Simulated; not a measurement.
Level of theory: DFT PBE, scalar-relativistic, plane waves, PAW, and for the lanthanide a 4f-in-core norm-conserving potential. All cells share a 690 eV cutoff and Γ-centred k meshes spaced at most about 0.3 Å⁻¹ (about 0.25 or finer for metals, 2π included). No spin polarisation.

Temperature and zero-point effects are left out.

Two relaxed structures of TmSn4Br:

A.

```xyz
6
Lattice="5.7370 0.0000 0.0000 -2.8685 4.9684 0.0000 0.0000 0.0000 6.0228" Properties=species:S:1:pos:R:3 pbc="T T T"
Tm    0.0000    0.0000    0.0000
Sn    0.0000    3.3123    0.0000
Sn    2.8685    1.6561    0.0000
Sn    0.0000    3.3123    3.0114
Sn    2.8685    1.6561    3.0114
Br    0.0000    0.0000    3.0114
```

B.

```xyz
6
Lattice="0.0000 4.3719 4.3719 4.3719 0.0000 4.3719 4.3719 4.3719 0.0000" Properties=species:S:1:pos:R:3 pbc="T T T"
Tm    2.1860    2.1860    2.1860
Sn    5.4672    5.4672    7.6485
Sn    5.4672    7.6485    5.4672
Sn    7.6485    5.4672    5.4672
Sn    7.6485    7.6485    7.6485
Br    4.3719    4.3719    4.3719
```

Problem. Which form is favoured at zero pressure, and by what margin per atom?

Solution. A is lower, by 18 meV/atom. A has space group P6/mmm (No. 191), 28.6 Å³/atom and no gap on its mesh; B has space group F-43m (No. 216), 27.9 Å³/atom and no gap. The shortest distance is 3.01 Å (Tm–Br and Sn–Sn) in A and 3.08 Å (Sn–Sn) in B. In A, Tm is surrounded by 2 Br at 3.01 Å and 6 Sn at 3.31 Å; Sn on its first site is surrounded by 2 Sn at 3.01 Å, 3 Tm at 3.31 Å and 3 Sn at 3.31 Å; Br is surrounded by 2 Tm at 3.01 Å and 6 Sn at 3.31 Å; 1 more site not described. In B, Tm is surrounded by 12 Sn at 3.63 Å and 4 Br at 3.79 Å; Sn has 6 Sn at 3.08–3.10 Å, 3 Br at 3.62 Å and 3 Tm at 3.63 Å; around Br lie 12 Sn at 3.62 Å and 4 Tm at 3.79 Å. Both come from invented guesses. The lowest form computed isn't among them: it has space group P6/mmm (No. 191), 26.7 Å³/atom and lies 84 meV/atom below the best shown.

The k mesh leaves some 4 meV/atom of noise in the energy of each metallic cell. Cells relaxed within their symmetry can be saddle points. Some candidate types were left out of the draw beforehand, so a known form may be missing.

The lanthanide is trivalent by construction, without f bands, f moments or other valences.
